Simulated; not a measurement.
Method: PBE, scalar-relativistic; collinear spin; PAW, 420 eV, 8×8×4 k-mesh, Gaussian smearing of 0.05 eV. The datasets are the program's generated set soft_2.

A crystal of composition XSn3, relaxed at this level of theory, gives this pattern between 10° and 80°.

Cu Kα1 powder pattern (kinematic, no thermal factors).
```tsv
2θ (°)	relative intensity
18.74	1
26.62	1
32.75	100
38.00	50
54.83	34
65.35	40
68.65	11
```

Problem. Which lattice and cell does the pattern come from?

Solution. Cubic, space group Pm-3m (No. 221), a = 4.732 Å, b = 4.732 Å, c = 4.732 Å, α = 90.00°, β = 90.00°, γ = 90.00°. The line positions fix the lattice at most, not the space group, and lines under 1 % of the strongest aren't listed; this is the group of the computed cell.

A compound XSn3 has these computed properties.

```
Band gap                                              : zero (metallic)
Density of states at the Fermi level                  : 0.92 states/(eV·atom)
Magnetic state                                        : antiferromagnetic
Site spin moments                                     : X 6.93, -6.93 μB
Spin moment of the cell                               : 0.00 μB
Bader charges                                         : X 1.28; Sn -0.43 e
f electrons (orthogonalised atomic orbitals)          : X 7.22
Formation energy from the elements (0 K, uncorrected) : -0.51 eV/atom (from white tin)
Bulk modulus (Birch–Murnaghan)                        : 55 GPa
Pressure derivative B0′                               : 4.6
```

Sites: X on 1a, Sn on 3c.

Problem. Which element is X?
A. Eu
B. Dy
C. Gd
D. Tb

Solution. C. X is Gd, so the compound is GdSn3.

The compound is reported in the structure type of the start.

Without a U the 4f levels of Gd lie too near the Fermi level, so their share of the states there, and what hangs on it, is overstated. For elements this heavy, spin–orbit coupling would shift levels and gaps; it isn't included here. The run wasn't fully tested for a lower electronic state. Site moments are of spin, integrated over atomic spheres.

Run times: 8 of the runs behind this (inputs of 8 atoms) took 69 s to 4.7 min of wall time each (median 79 s), on 2 threads of Arm Neoverse V2. Launch command: `dft run input.yaml --threads 2 --pin off --max-ram 2662MiB --backend cpu --events-out ev --progress --plain --runs-dir out`. The hosts were shared, so the times are rough. The program was a development build.
